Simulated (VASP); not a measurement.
# RbBr, self-consistent run: which settings are enough?

RbBr, I4mm (no. 107), 2 atoms in the cell. HSEsol; PAW potentials Rb_sv, Br (PBE set). VASP 6.6.1. The cell is changed on purpose: last atom moved by 0.04 Å along z, cell strained by +1.0% along z.

Wanted: energy within 2 meV/atom.

What the run is for: energy.

POSCAR:
```
RbBr
1.0
    0.0000000000      3.4270000000      3.4612700000
    3.4270000000      0.0000000000      3.4612700000
    3.4270000000      3.4270000000      0.0000000000
Rb Br
1 1
Direct
    0.0000000000      0.0000000000      0.0000000000
    0.5058360100      0.5058360100      0.4941639900
```

The series start from Plane-wave cutoff (eV): 290; k-point mesh: 4 × 4 × 4; FFT grid for exact exchange (PRECFOCK): Normal; Electronic threshold (eV): 1e-6; Aspherical gradient terms in the spheres (LASPH): yes; Electronic algorithm: ALGO=Normal. Each series keeps the choices made before it, and each single choice may use up half of a tolerance. Times cover all steps of a run.

## Plane-wave cutoff (eV)

| Plane-wave cutoff (eV) | Energy less reference (meV/atom) |
|---|---|
| 220 | -6.2 |
| 250 | -4.1 |
| 290 | -1.2 |
| 330 | -0.5 |
| 400 | -0.3 |
| 500 | 0.0 |
| 550 (reference) | 0.0 |

## k-point mesh

| k-point mesh | Energy less reference (meV/atom) |
|---|---|
| 2 × 2 × 2 | 10.7 |
| 4 × 4 × 4 | 0.1 |
| 6 × 6 × 6 (reference) | 0.0 |

## FFT grid for exact exchange (PRECFOCK)

| FFT grid for exact exchange (PRECFOCK) | Energy less reference (meV/atom) |
|---|---|
| Fast | -0.2 |
| Normal | 0.0 |
| Accurate (reference) | 0.0 |

## Question

The rows run from the loosest to the tightest. For each series: choose the loosest value from which every tighter one stays within half of the tolerance.

## Answer

- Plane-wave cutoff (eV): 330
- k-point mesh: 4 × 4 × 4
- FFT grid for exact exchange (PRECFOCK): Fast

A joint check of all choices isn't shown.

## The input

INCAR.step1:
```
ISMEAR = 0
SIGMA = 0.03
LWAVE = True
LCHARG = False
ISIF = 2
PREC = Accurate
LASPH = True
LREAL = False
ALGO = Normal
EDIFF = 1E-5
NELM = 120
GGA_COMPAT = False
ENCUT = 330
EFERMI = MIDGAP
GGA = PE
```

INCAR.step2, as INCAR.step1 but for:
```
- LWAVE = True
- EDIFF = 1E-5
- GGA = PE
+ GGA = PS
+ LHFCALC = True
+ HFSCREEN = 0.2
+ LWAVE = False
+ EDIFF = 1E-6
+ PRECFOCK = Fast
+ ISTART = 1
```

KPOINTS:
```
Automatic mesh
0
Gamma
  4 4 4
  0 0 0
```

Commands (each step's output is kept before the next begins):
```
cat potpaw_PBE.64/Rb_sv/POTCAR potpaw_PBE.64/Br/POTCAR > POTCAR
cp INCAR.step1 INCAR
mpirun -np 1 vasp_std > vasp.out
cp INCAR.step2 INCAR
mpirun -np 1 vasp_std > vasp.out
```

The chosen input took VASP 6.6.1 119 s on 1 core (AMD EPYC 7R13 (Zen 3)), a shared host.

## An input that fails: tetrahedra on too few k points

VASP's message: IBZKPT: tetrahedron method fails for NKPT<4. NKPT = 1.

k mesh: 4 × 4 × 4 becomes 1 × 1 × 1.

Changes against the starting input:
```
- ISMEAR = 0
- NELM = 120
+ ISMEAR = -5
+ NELM = 67
```
